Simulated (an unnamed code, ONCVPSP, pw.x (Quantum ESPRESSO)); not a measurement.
## pw.x on fcc Si: one setting changed

Potential: optimised norm-conserving Vanderbilt (ONCV), ONCVPSP 4.0.1.1 (patched build), PBE; core [Ne], reference 3s2 3p2; waves: 3s: rc 1.95 bohr, ncon 4, nbas 8, qcut 4.3 1/bohr, 3 projectors, debl 6 Ha; 3p: rc 1.75 bohr, ncon 4, nbas 9, qcut 4.6 1/bohr, 2 projectors, debl 2.5 Ha; d scattering state at 0.02 Ha: rc 2.10 bohr, ncon 4, nbas 8, qcut 4.4 1/bohr, 2 projectors, debl 1.6 Ha; local part: polynomial inside 1.40 bohr (lpopt 3, dvloc0 2 Ha); core correction: Teter function, fcfact 3, rcfact 1.05.

The reference run (k-mesh 15³, cutoffs 50/200 Ry, Fermi–Dirac 0.01 Ry, mixing_beta 0.4, conv_thr 1e-9, no spin) gives 0.84 GPa at 14.425 Å³/atom, where all-electron LAPW gives 0.32 GPa. This run, with its own iteration cap, changes startingwfc to random.

```
&control
  calculation='scf', prefix='x', pseudo_dir='./', outdir='./tmp', tstress=.true., disk_io='none'
/
&system
  ibrav=0, nat=1, ntyp=1, ecutwfc=50, ecutrho=200, nbnd=9,
  occupations='smearing', smearing='fd', degauss=0.01
/
&electrons
  conv_thr=1e-09, mixing_beta=0.4, electron_maxstep=60, startingwfc='random'
/
ATOMIC_SPECIES
Si 1.0 Si.UPF
CELL_PARAMETERS angstrom
  0.00000000 1.93209559 1.93209559
  1.93209559 0.00000000 1.93209559
  1.93209559 1.93209559 0.00000000
ATOMIC_POSITIONS crystal
Si 0.0000 0.0000 0.0000
K_POINTS automatic
15 15 15 0 0 0
```

```bash
pw.x < Si.scf.in > Si.scf.out
```

Task: How does the run end?

Result: It converges in 6 iterations; the free energy moves by +0.0 meV/atom and the pressure by +0.00 GPa. The result is that of the reference run.

```
Message from routine setup:
     using ibrav=0 with symmetry is DISCOURAGED, use correct ibrav instead
     lattice parameter (alat)  =       5.1635  a.u.
     unit-cell volume          =      97.3447 (a.u.)^3
     number of electrons       =         4.00
     number of Kohn-Sham states=            9
     kinetic-energy cutoff     =      50.0000  Ry
     charge density cutoff     =     200.0000  Ry
     scf convergence threshold =      1.0E-09
     Exchange-correlation= PBE
     number of k points=   120  Fermi-Dirac smearing, width (Ry)=  0.0100
     iteration #  1     ecut=    50.00 Ry     beta= 0.40
     total energy              =      -8.04617796 Ry
     estimated scf accuracy    <       0.00401375 Ry
     iteration #  2     ecut=    50.00 Ry     beta= 0.40
     total energy              =      -8.04575178 Ry
     estimated scf accuracy    <       0.00125768 Ry
     iteration #  3     ecut=    50.00 Ry     beta= 0.40
     total energy              =      -8.04580321 Ry
     estimated scf accuracy    <       0.00000323 Ry
     iteration #  4     ecut=    50.00 Ry     beta= 0.40
     total energy              =      -8.04580494 Ry
     estimated scf accuracy    <       0.00000006 Ry
     iteration #  5     ecut=    50.00 Ry     beta= 0.40
     total energy              =      -8.04580498 Ry
     estimated scf accuracy    <          9.5E-09 Ry
     iteration #  6     ecut=    50.00 Ry     beta= 0.40
     the Fermi energy is    10.7956 ev
!    total energy              =      -8.04580498 Ry
     estimated scf accuracy    <          5.7E-11 Ry
     smearing contrib. (-TS)   =      -0.00201420 Ry
     The total energy is F=E-TS. E is the sum of the following terms:
     one-electron contribution =       4.65520850 Ry
     hartree contribution      =       0.03059122 Ry
     xc contribution           =      -2.68369192 Ry
     ewald contribution        =     -10.04589857 Ry
     convergence has been achieved in   6 iterations
          total   stress  (Ry/bohr**3)                   (kbar)     P=        8.38
     Message from routine punch:
     Nothing written, as per user request (disk_io='none')
```

The run took about 12 s on one core of a shared host (Neoverse-N1, 64 threads, 124 GiB, load 57).

The version of Quantum ESPRESSO was 7.5.
